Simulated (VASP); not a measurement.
Re (an interface model):

```
Re
1.0
     2.77576    0.00000    0.00000
    -1.38788    2.40388    0.00000
     0.00000    0.00000   17.90166
Re
8
Direct
  0.00000 0.00000 0.00000
  0.33333 0.66667 0.12500
  0.00000 0.00000 0.25000
  0.33333 0.66667 0.37500
  0.66667 0.33333 0.50000
  0.33333 0.66667 0.62500
  0.66667 0.33333 0.75000
  0.33333 0.66667 0.87500
```

The cell was built by a generator and needn't be a form met in nature.

Base run:

```yaml
Program: VASP 6.6.1
Functional: PBE
Potentials_or_basis: VASP PAW PBE potentials, release 64 (Re)
Cutoff: 520 eV
k_mesh: 19 × 19 × 5
Occupations: methfessel-paxton, width 0.1 eV
Spin: no spin polarisation
```

Its results: band gap on the k mesh none (metal or under the smearing width); pressure -0.1 GPa; largest force 0.006 eV/Å.

Problem. The run is repeated on the same cell with these changes: occupations from methfessel-paxton, width 0.1 eV to gaussian, width 0.6 eV. What comes out?

Solution. Band gap on the k mesh none (metal or under the smearing width); pressure 1.0 GPa; largest force 0.042 eV/Å.

Run times: of two timed runs behind this (PBE single point; inputs of 8 atoms), the shorter took 3.3 min of wall time and the longer 3.5 min, on 4 MPI ranks of Intel Xeon Platinum 8488C (Sapphire Rapids). Launch command: `mpirun -np 4 vasp_std > vasp.out`. The hosts were shared, so the times are rough.
